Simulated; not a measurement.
**Aluminium, omega (AlB2-type) under revPBE: ground state and equation of state**

What does revPBE give for aluminium in the omega (AlB2-type) structure? We relax it, solve it on a dense k-mesh, then scale the cell to 7 volumes from 88 to 112 % of the relaxed one and try a fit of the equation of state. Spin polarisation is left out. The k-meshes are 8×8×11 for the relaxation; 11×11×15 for the dense run; 9×9×12 for the volumes.

Program: an electronic-structure code. Level of theory: DFT revPBE, plane waves (420 eV) with PAW, scalar-relativistic; the PAW data stem from PBE, with regenerated cores. These are calculated values, not measurements.

### Step 1. The system as given

Symmetry: P6/mmm, No. 191, hexagonal system. The conventional cell has a = 4.544 Å, b = 4.544 Å, c = 2.785 Å, α = 90.00°, β = 90.00°, γ = 120.00°. Al (site symmetry 6/mmm) is surrounded by 14 Al at 2.79 to 2.97 Å. Al (site symmetry -6m2) is surrounded by 11 Al at 2.62 to 2.97 Å.

Coordinates:

```cif
data_structure
_symmetry_space_group_name_H-M 'P6/mmm'
_symmetry_Int_Tables_number 191
_cell_length_a 4.5439
_cell_length_b 4.5439
_cell_length_c 2.7854
_cell_angle_alpha 90.000
_cell_angle_beta 90.000
_cell_angle_gamma 120.000
_cell_volume 49.81
loop_
_atom_site_label
_atom_site_type_symbol
_atom_site_symmetry_multiplicity
_atom_site_Wyckoff_symbol
_atom_site_fract_x
_atom_site_fract_y
_atom_site_fract_z
_atom_site_occupancy
Al1 Al 1 a 0.00000 0.00000 0.00000 1
Al2 Al 2 d 0.33333 0.66667 0.50000 1
```

### Step 2. Relaxing cell and atoms

input.yaml

```yaml
crystal:
  lattice:
    - [4.5439481664, 0.0, 0.0]
    - [-2.2719740832, 3.9351745456, 0.0]
    - [0.0, 0.0, 2.785440226]
  atoms:
    - { symbol: Al, position: [0.0, 0.0, 0.0] }
    - { symbol: Al, position: [0.3333333333, 0.6666666667, 0.5] }
    - { symbol: Al, position: [0.6666666667, 0.3333333333, 0.5] }
hamiltonian:
  xc: revpbe
  pseudopotentials:
    kind: paw
    paw:
      Al: "pseudopotentials/Al.paw"
basis:
  ecutwfc: 420
  fft_grid_basis: typed
kpoints:
  mp_grid: { grid: [8, 8, 11], shift: [0, 0, 0] }
magnetization:
  spin_polarized: false
scf:
  occupations: { method: fermi_dirac, width: 0.1 }
relax:
  max_steps: 60
  f_tol: 0.01
  cell: {}
output:
  write_density: true
  write_potential: true
  elf: true
  volumetric_format: npy
```

Started as:

```console
dft run input.yaml --threads 2 --pin off --max-ram 5120MiB --backend cpu --events-out ev --progress --plain --runs-dir out
```

After this run come: Dense single point; The cell scaled to 88 % of its volume; The cell scaled to 92 % of its volume; The cell scaled to 96 % of its volume; The cell scaled to 100 % of its volume; The cell scaled to 104 % of its volume; The cell scaled to 108 % of its volume; The cell scaled to 112 % of its volume.

What does the calculation give? Wanted: space group; conventional cell; volume; shortest distance; gap on the mesh; relative to fcc; V₀, B₀, B₀′.

**Answer**, as computed:

| quantity | value |
| --- | --- |
| space group (spins left aside) | P6/mmm (No. 191) |
| conventional cell | a = 4.605 Å, c = 2.850 Å (c/a = 0.619) |
| volume | 17.449 Å³/atom |
| shortest distance | 2.659 Å |
| gap on the mesh | none (levels filled in part) |
| relative to fcc | +114 meV/atom |
| V₀, B₀, B₀′ | 17.495 Å³/atom, 66 GPa, 4.2 |

From the guessed start the volume grew by 5.1 % in 5 steps. It lies 114 meV/atom above the element's reference form at the same level (fcc, from a run of its own). No gap shows: it is a metal or semimetal at this level. The fitted modulus is 66 GPa; letting shape and positions relax at each volume could only lower it. Relaxation kept the symmetry; phonons were not checked.

Timing: 9 timed runs behind this (inputs of 3 atoms) took 1 to 3.7 s of wall time each (median 1.4 s), on 2 threads of Arm Neoverse V2. Of these: revPBE equation of state (7 runs), 1 to 1.5 s each; revPBE relaxation, 3.7 s. Each time covers all that its run computed. The hosts were shared with other jobs. The program was a development build.
